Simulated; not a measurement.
# Calculated ¹⁷O NMR of the central transition for Ta₂O₅

Cell: a Materials Project structure (computed, not necessarily an observed phase) whose atoms were relaxed with PBE, the cell held.

Space group Pbam (No. 55); a = 5.9983, b = 10.4070, c = 3.6819 Å.

| site | Wyckoff | site symmetry | x | y | z |
| --- | --- | --- | --- | --- | --- |
| Ta | 4h | ..m | 0.2087 | 0.8610 | 0.5000 |
| O5 | 4g | ..m | 0.2824 | 0.8994 | 0.0000 |
| O9 | 4h | ..m | 0.5195 | 0.7760 | 0.5000 |
| O13 | 2b | ..2/m | 0.0000 | 0.0000 | 0.5000 |

One atom of each set is listed.

Method: Kohn–Sham DFT, r2SCAN, plane waves and PAW (field gradients read without the response of the frozen cores, which leaves them typically 4 to 6 % off), scalar-relativistic, 500 eV cutoff, Γ-centred 4×3×7 k-points, Fermi–Dirac smearing 0.02 eV.

¹⁷O has I = 5/2 and Q = -25.58 mb (Pyykkö 2018); at 23.5 T its Larmor frequency is ν₀ = 135.7 MHz. Only the quadrupole interaction is simulated: positions count from each site's isotropic chemical shift, and J coupling is left out, as are shift anisotropy and dipolar coupling, which fast spinning averages.

(1) What does the ¹⁷O spectrum (fast magic-angle spinning) show for each site?

## Answers

(1) 

```json
{"site": "O5", "first shell": "2 Ta at 1.93 Å, angle 144°", "C_Q (MHz)": "-2.59", "η": "0.66", "P_Q (MHz)": "2.77", "δ_QIS (ppm)": "-2.50", "breadth (kHz)": "0.781"}
{"site": "O9", "first shell": "2 Ta at 1.82–2.06 Å, angle 154°", "C_Q (MHz)": "-2.15", "η": "0.79", "P_Q (MHz)": "2.37", "δ_QIS (ppm)": "-1.83", "breadth (kHz)": "0.563"}
{"site": "O13", "first shell": "2 Ta at 1.91 Å, angle 180°", "C_Q (MHz)": "-2.42", "η": "0.81", "P_Q (MHz)": "2.67", "δ_QIS (ppm)": "-2.32", "breadth (kHz)": "0.713"}
```

δ_QIS = −(ν_Q²/30ν₀²)[I(I+1) − 3/4](1 + η²/3) × 10⁶ ppm with ν_Q = 3|C_Q|/[2I(2I−1)]; it falls as 1/B₀² in ppm, and the breadth as 1/B₀ in kHz.

At O5 V_zz runs parallel to the line that joins its two neighbours (within 1°).

At this cell the principal stresses reach 5 GPa in size with r2SCAN, which can matter for small gradients. The largest force is 0.3 eV/Å, so the atoms aren't at the calculated equilibrium and relaxing them would move these values. Without spin–orbit coupling the gradients at and beside Ta can be off by some per cent, at some sites by more.

Cost: the run behind this (14 atoms in its input) took 47 s of wall time on one thread of Intel Xeon Platinum 8488C (Sapphire Rapids), with a peak memory of 1.1 GiB. The command was `dft run input.yaml --threads 1 --pin off --max-ram 3072MiB --backend cpu --events-out ev --progress --plain --runs-dir out`. The host was shared with other jobs. The program was a development build.
